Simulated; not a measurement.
All numbers below come from an electronic-structure code, DFT PBE, scalar-relativistic, plane waves, PAW. All cells share a 420 eV cutoff and Γ-centred k meshes spaced about 0.3 Å⁻¹ or finer (0.25 for metals, 2π included). No spin polarisation.

Relaxed structures of Hf2SiO4, with energies over the first row. Coordination counts O atoms around Hf and Si (those within 1.25 times the shortest such distance or 1.15 times the sum of covalent radii, 1.27 where that leaves under three; a plus sign parts nearer from farther groups; the shortest distance is added where it exceeds 1.18 times the sum of covalent radii).

| # | form | sites | V (Å³/atom) | coordination | ΔE (meV/atom) |
| --- | --- | --- | --- | --- | --- |
| 1 | C2/m | Hf 4i; Si 2a; O 4i, 4i | 15.3 | Hf 6, Si 4 from 2.4 Å | 0 |
| 2 | Fd-3m | Hf 16d; Si 8a; O 32e | 11.6 | Hf 6, Si 4 | 35 |

A further structure, relaxed alike:

```xyz
7
Lattice="3.2072 0.0000 0.0000 -1.6036 2.7775 0.0000 0.0000 0.0000 16.4288" Properties=species:S:1:pos:R:3 pbc="T T T"
Hf    0.0000    0.0000   11.0255
Hf    0.0000    0.0000    5.4033
Si    0.0000    0.0000    0.0000
O     0.0000    1.8517   10.0344
O     1.6036    0.9258    6.3944
O     1.6036    0.9258   12.0165
O     0.0000    1.8517    4.4122
```

Task: Where does it fall in the ranking, and at what energy?

Result: It is the lowest, 125 meV/atom below row 1, with space group P-3m1 (No. 164) and 20.9 Å³/atom. Counting O atoms around Hf and Si, this cell has Hf 6, Si 6+6 from 4.8 Å and row 1 has Hf 6, Si 4 from 2.4 Å. Hf has 6 O at 2.10 Å and 6 Hf at 3.21 Å; Si is surrounded by 6 Si at 3.21 Å (long against covalent radii, as for large ions); around O on its first site lie 3 Hf at 2.10 Å; O on its second site is surrounded by 3 Hf at 2.10 Å.

No dispersion correction is applied, so the spacing and binding between layers, chains or molecules are poorly described (P-3m1), and this can change margins and order among such cells. These runs have no spin–orbit coupling, which can matter for Hf. The further cell has imaginary phonons (to 321i cm⁻¹), so it is a saddle point at this level. A kick in its own cell came back all the same. Other cells relaxed within their symmetry can be saddle points. Some structure types and database cells were kept out of the candidates from the start, so a known form may be missing.

Wall time of the runs, where recorded: PBE cell relaxation (3 runs, 7 to 14 atoms), 1.8 to 4.8 min each on one thread; PBE phonon run, 27 min on 3 threads. They ran on Intel Xeon at 2.5 GHz (Skylake/Cascade Lake). Launch command of the longest: `dft run input.yaml --threads 3 --pin off --max-ram 7680MiB --backend cpu --events-out ev --progress --plain --runs-dir out`. This isn't a like-for-like benchmark. The hosts were shared with other jobs. The program was a development build.
